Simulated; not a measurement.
The calculation used DFT PBE, scalar-relativistic, plane waves, PAW. Settings: cutoff 420 eV, Γ-centred meshes spaced at most about 0.3 Å⁻¹, and about 0.25 Å⁻¹ or finer for metals (2π included), Gaussian smearing. No spin polarisation.

Each guess is relaxed in cell and atoms at zero pressure, on a coarse mesh first where it starts far from rest and then on a converged one. The steps can't lower the symmetry of the start, but it can rise. Energies are static (0 K, no zero-point motion).

Two unrelaxed guesses for SbTe2O3:

A.

```xyz
6
Lattice="6.2798 0.0000 0.0000 -3.1399 5.4385 0.0000 0.0000 0.0000 3.3984" Properties=species:S:1:pos:R:3 pbc="T T T"
Sb    0.0000    0.0000    0.0000
Te    0.0000    3.6257    0.0000
Te    3.1399    1.8128    0.0000
O     3.1399    0.0000    1.6992
O     1.5699    2.7192    1.6992
O    -1.5699    2.7192    1.6992
```

B.

```xyz
6
Lattice="-2.4579 2.4579 3.3477 2.4579 -2.4579 3.3477 2.4579 2.4579 -3.3477" Properties=species:S:1:pos:R:3 pbc="T T T"
Sb    0.0000    0.0000    0.0000
Te    0.0000    2.4579    1.6739
Te    2.4579    0.0000    1.6739
O     0.0000    2.4579    0.0000
O     2.4579    0.0000    0.0000
O     0.0000    0.0000    3.3477
```

Problem. Where do they end, and which end is lower?

Solution. A ends lower, by 0.34 eV/atom. A: P6/mmm at 19.3 Å³/atom → P6/mmm at 16.1 Å³/atom; B: I4/mmm at 13.5 Å³/atom → I4/mmm at 17.4 Å³/atom. The shortest distance is 2.37 Å (Te–O) in the end of A and 2.29 Å (Te–O) in the end of B. End of A. Conventional cell: a = 5.760 Å, c = 3.367 Å. Sb is surrounded by 6 Te at 3.33 Å, 12 O at 3.34 Å and 2 Sb at 3.37 Å; Te has 6 O at 2.37 Å, 3 Sb at 3.33 Å and 5 Te at 3.33–3.37 Å; around O lie 4 Te at 2.37 Å, 4 O at 2.88 Å and 4 Sb at 3.34 Å. End of B. Conventional cell: a = 4.770 Å, c = 9.161 Å. Sb has 4 O at 2.38 Å; around Te lie 2 O at 2.29 Å; O on a site of symmetry mmm is surrounded by 2 Te at 2.29 Å, 2 O at 2.38 Å and 2 Sb at 2.38 Å; 1 more site not described.

Ends held by symmetry can be saddle points. Neither end is the lowest form computed: that has space group P4mm (No. 99) and lies 0.32 eV/atom below the better end. Spin–orbit coupling, which can matter for Sb and Te, is left out. In P6/mmm, I4/mmm an odd number of electrons in the primitive cell allows no gap without spin; a larger cell or a magnetic state could open one. O stands nearly free of neighbours here, and without spin polarisation the energy of such atoms comes out too high. Some structure types and database cells were kept out of the candidates from the start, so a known form may be missing.
